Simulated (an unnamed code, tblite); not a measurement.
## A script for GeSe₂ (GFN1-xTB)

These are simulated results from tblite 0.8.0, not measurements. The cell was built from a prototype and was relaxed with r2SCAN in plane waves (unnamed code). It may be hypothetical. It is a single sheet, repeated along a and b, with vacuum along c. All runs are without spin polarisation.

The sheet's in-plane cell has a = 3.605 Å, b = 3.605 Å (γ = 120.0°), and its outermost atoms lie 2.98 Å apart along the normal. Ge is surrounded by 6 Se at 2.56 Å; Se is surrounded by 3 Ge at 2.56 Å.

tblite solves periodic systems at the zone centre alone, so the script builds a cluster of 3×3×1 conventional cells (27 atoms), which folds in a coarse mesh of k points.

run.py reads:

```python
import json
from ase import Atoms
from ase.build import make_supercell
from ase.units import Bohr, GPa, Hartree
from tblite.interface import Calculator

atoms = Atoms(['Ge', 'Se', 'Se'],
              cell=[[3.60549968, 0.0, 0.0], [-1.80274984, 3.12245432, 0.0], [0.0, 0.0, 29.60692339]],
              scaled_positions=[[0.0, 0.0, 0.303982953], [0.333333333, 0.666666667, 0.354234448], [0.666666667, 0.333333333, 0.253731458]],
              pbc=True)
cluster = make_supercell(atoms, [[3, 0, 0], [0, 3, 0], [0, 0, 1]])
calc = Calculator('GFN1-xTB', cluster.numbers, cluster.positions / Bohr, lattice=cluster.cell[:] / Bohr, periodic=cluster.pbc)
calc.set('temperature', 0.02 / Hartree)
calc.set('max-iter', 150)
res = calc.singlepoint()
levels = res.get('orbital-energies') * Hartree
nv = round(res.get('orbital-occupations').sum() / 2)
cells = len(cluster) // len(atoms)
out = {'energy_per_cell': res.get('energy') * Hartree / cells, 'homo': levels[nv - 1], 'lumo': levels[nv],
       'stress': (-res.get('virial') * Hartree / cluster.get_volume() / GPa).tolist(), 'charges': res.get('charges')[:len(atoms)].tolist(), 'electrons': 2 * nv / cells}
json.dump(out, open('results.json', 'w'))
for key, value in out.items():
    print(key, value)
```

Command: `python run.py`.

Output:

```
------------------------------------------------------------
  cycle        total energy    energy error   density error
------------------------------------------------------------
      1     -74.66887621177  -7.4568850E+01   3.5229318E-01
      2     -73.89972662320   7.6914959E-01   3.6949345E-01
      3     -75.95364925701  -2.0539226E+00   1.2731802E-01
      4     -76.02392524736  -7.0275990E-02   2.5808049E-02
      5     -76.03439915843  -1.0473911E-02   8.4918633E-04
      6     -76.03439424247   4.9159654E-06   7.1903252E-04
      7     -76.03439276039   1.4820745E-06   4.3333093E-04
      8     -76.03440003253  -7.2721327E-06   7.3170828E-05
      9     -76.03440001947   1.3059022E-08   5.1772411E-05
     10     -76.03440004463  -2.5167679E-08   7.4156259E-06
------------------------------------------------------------

energy_per_cell -229.88904563841365
homo -9.337551966754596
lumo -7.628753093172246
stress [[0.35310953392388456, -1.2129811369406744e-06, 1.0934163273154756e-08], [-1.2129811368934754e-06, 0.35310811156181265, -1.5007080877214155e-09], [1.0934163228447216e-08, -1.5007080182687734e-09, -1.32408147484682]]
charges [0.1830419526606058, -0.09152696103102248, -0.09152696103263343]
electrons 16.0
```

The cycle table is in hartree for the whole cluster, and the lines after it are in eV (the energy for one cell). The printed stress is in GPa and positive in compression, and the pressure is its mean diagonal, here averaged over the vacuum too.

GFN1-xTB gives a gap of 1.71 eV. On the same cell, plane-wave PBE (unnamed code, 12×12×1 k points and the special points) gives a level spacing of 0.01 eV, too small to call a gap and r2SCAN a gap of 0.23 eV; on shared hosts these took about 14 and 35 core-seconds on the 3-atom cell. Semilocal gaps usually lie below measured ones. It shows a gap where PBE has none, though the cluster may miss the k points where PBE's bands overlap. xTB was fitted to molecules, so gaps, charges and pressures of solids can be far off, and the gap also depends on the size of the cluster.

xTB was fitted mostly to molecules, and a small cluster samples few k points, so gaps, pressures and kinks along a curve can be far from a solid's.

The runs are scalar-relativistic, without spin-orbit coupling.
